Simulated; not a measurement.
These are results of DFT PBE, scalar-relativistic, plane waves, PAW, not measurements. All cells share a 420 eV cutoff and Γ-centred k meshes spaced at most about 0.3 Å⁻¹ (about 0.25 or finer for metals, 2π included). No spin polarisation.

Temperature and zero-point effects are left out.

Two forms of ScBiTe₃ were relaxed alike.

A.

```cif
data_structure
_symmetry_space_group_name_H-M 'P4/mmm'
_symmetry_Int_Tables_number 123
_cell_length_a 4.1759
_cell_length_b 4.1759
_cell_length_c 9.5111
_cell_angle_alpha 90.000
_cell_angle_beta 90.000
_cell_angle_gamma 90.000
_cell_volume 165.86
loop_
_atom_site_label
_atom_site_type_symbol
_atom_site_symmetry_multiplicity
_atom_site_Wyckoff_symbol
_atom_site_fract_x
_atom_site_fract_y
_atom_site_fract_z
_atom_site_occupancy
Sc1 Sc 1 b 0.00000 0.00000 0.50000 1
Bi1 Bi 1 c 0.50000 0.50000 0.00000 1
Te1 Te 2 h 0.50000 0.50000 0.33637 1
Te2 Te 1 a 0.00000 0.00000 0.00000 1
```

B.

```cif
data_structure
_symmetry_space_group_name_H-M 'Pm-3m'
_symmetry_Int_Tables_number 221
_cell_length_a 5.5291
_cell_length_b 5.5291
_cell_length_c 5.5291
_cell_angle_alpha 90.000
_cell_angle_beta 90.000
_cell_angle_gamma 90.000
_cell_volume 169.03
loop_
_atom_site_label
_atom_site_type_symbol
_atom_site_symmetry_multiplicity
_atom_site_Wyckoff_symbol
_atom_site_fract_x
_atom_site_fract_y
_atom_site_fract_z
_atom_site_occupancy
Sc1 Sc 1 b 0.50000 0.50000 0.50000 1
Bi1 Bi 1 a 0.00000 0.00000 0.00000 1
Te1 Te 3 c 0.00000 0.50000 0.50000 1
```

Task: Which would you expect to be lower, and how large is the difference?

Result: A is lower, by 162 meV/atom. A has space group P4/mmm (No. 123), 33.2 Å³/atom and no gap on its mesh; B has the cubic perovskite type, space group Pm-3m (No. 221), 33.8 Å³/atom and no gap. Counting Te atoms around Bi and Sc (those within 1.25 times the shortest such distance or 1.15 times the sum of covalent radii; the shortest distance is added where it is long for a bond), A has Sc 8, Bi 6 and B has Sc 6, Bi 12 from 3.9 Å. In A, Sc is surrounded by 8 Te at 3.34 Å; Bi is surrounded by 4 Te at 2.95 Å and 2 Te at 3.20 Å; Te on a site of symmetry 4mm has 1 Te at 3.11 Å, 1 Bi at 3.20 Å and 4 Sc at 3.34 Å; 1 more site not described. In B, around Sc lie 6 Te at 2.76 Å; Bi has 12 Te at 3.91 Å; Te is surrounded by 2 Sc at 2.76 Å, 4 Bi at 3.91 Å and 8 Te at 3.91 Å. Both come from invented guesses. The lowest form computed isn't among them: it has space group P4mm (No. 99), 34.5 Å³/atom and lies 49 meV/atom below the best shown.

Spin–orbit coupling, which can matter for Bi and Te, is left out. Cells relaxed within their symmetry can be saddle points. Some candidate types were left out of the draw beforehand, so a known form may be missing.
